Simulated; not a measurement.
# Relaxing CaSb3

Theory: DFT PBE, scalar-relativistic, plane waves, PAW. Cutoff 420 eV, Γ-centred k mesh, Gaussian smearing, no spin polarisation in the final step.

CaSb3 was placed on the BiF3 (D0_3) structure type (Fm-3m, No. 225), with Ca in place of Bi, Sb in place of F, at a guessed volume.

```xyz
4
Lattice="0.0000 3.9973 3.9973 3.9973 0.0000 3.9973 3.9973 3.9973 0.0000" Properties=species:S:1:pos:R:3 pbc="T T T"
Ca    0.0000    0.0000    0.0000
Sb    3.9973    3.9973    3.9973
Sb    1.9986    1.9986    1.9986
Sb    5.9959    5.9959    5.9959
```

Cell and atoms relax at zero pressure; the relaxation can't lower the symmetry of the start. After a coarse first stage the cell is made exact in the group found at 0.06 Å.

The zero of energy is the elements' standard structures at the same level; no fitted shifts are applied.

Describe the relaxed structure.

It keeps Fm-3m (No. 225). The result has the BiF3 (D0_3) structure. Conventional cell: a = 7.724 Å. Ca is coordinated by 8 Sb at 3.34 Å and 6 Sb at 3.86 Å; around Sb on Wyckoff site b (1 atom of the primitive cell) lie 8 Sb at 3.34 Å and 6 Ca at 3.86 Å; around Sb on Wyckoff site c (2 atoms of the primitive cell) lie 4 Ca at 3.34 Å, 4 Sb at 3.34 Å and 6 Sb at 3.86 Å.

```cif
data_structure
_symmetry_space_group_name_H-M 'Fm-3m'
_symmetry_Int_Tables_number 225
_cell_length_a 7.7243
_cell_length_b 7.7243
_cell_length_c 7.7243
_cell_angle_alpha 90.000
_cell_angle_beta 90.000
_cell_angle_gamma 90.000
_cell_volume 460.87
loop_
_atom_site_label
_atom_site_type_symbol
_atom_site_symmetry_multiplicity
_atom_site_Wyckoff_symbol
_atom_site_fract_x
_atom_site_fract_y
_atom_site_fract_z
_atom_site_occupancy
Ca1 Ca 4 a 0.00000 0.00000 0.00000 1
Sb1 Sb 4 b 0.50000 0.00000 0.00000 1
Sb2 Sb 8 c 0.25000 0.75000 0.75000 1
```

What are its volume, energy, density and gap?

The volume per atom is 28.80 Å³. The density is 5.84 g/cm³ and the energy over the elements is -0.19 eV/atom. The gap on the 10×10×10 mesh is 0 eV (a metal).

The final run used a 10×10×10 mesh on its 4-atom cell and 0.10 eV smearing. The k mesh leaves about 4 meV/atom of noise in metals. Spin–orbit coupling is left out. A structure relaxed within its symmetry needn't be a true minimum.

Cost: 3 runs of about 0.83 core-minutes in all, on Arm Neoverse V2 (shared hosts).